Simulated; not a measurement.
# Kick test of a cell of Li4Zr3O

The cell was found from a structure generator's guess, not taken from experiment.

All numbers below come from DFT PBE, scalar-relativistic, plane waves, PAW. Plane waves to 420 eV, a k mesh through Γ of 10×10×4 on the computed 8-atom cell and Gaussian smearing (0.10 eV); no spin polarisation.

The cell below (8 atoms, space group C2/m (No. 12)) is relaxed within its symmetry.

```yaml
crystal:
  lattice:
    - [5.23575, -1.50864, -0.02766]
    - [5.23575, 1.50864, -0.02766]
    - [-0.34039, 0.00000, 9.28206]
  atoms:
    - { symbol: Li, position: [0.60872, 0.60872, 0.04338] }
    - { symbol: Li, position: [0.95201, 0.95201, 0.18900] }
    - { symbol: Li, position: [0.04799, 0.04799, 0.81100] }
    - { symbol: Li, position: [0.39128, 0.39128, 0.95662] }
    - { symbol: Zr, position: [0.22538, 0.22538, 0.36444] }
    - { symbol: Zr, position: [0.50000, 0.50000, 0.50000] }
    - { symbol: Zr, position: [0.77462, 0.77462, 0.63556] }
    - { symbol: O, position: [0.00000, 0.00000, 0.00000] }
```

For the test it was strained at random (σ = 1.5 % a component), the atoms were moved at random (σ = 0.15 Å), and all was relaxed again on a coarse 8×8×4 mesh (in the run’s order of axes) with 0.20 eV smearing, with no symmetry imposed.

Problem. Does it come back?

Solution. It returns, within 1 meV/atom of the unmoved cell on that mesh and with the same symmetry when read at 0.1 Å. No instability shows in this cell; modes of other wave vectors, which need another repeat, aren't tested.

Wall time of the runs with 8 atoms in the input, where recorded: PBE single point, 9.6 s; PBE cell relaxation (2 runs), 73 s to 2.9 min each. They ran on one thread of Intel Xeon 6975P-C (Granite Rapids). Launch command: `dft run input.yaml --threads 1 --pin off --max-ram 2560MiB --backend cpu --events-out ev --progress --plain --runs-dir out`. This isn't a like-for-like benchmark. The hosts were shared, and the program was a development build.
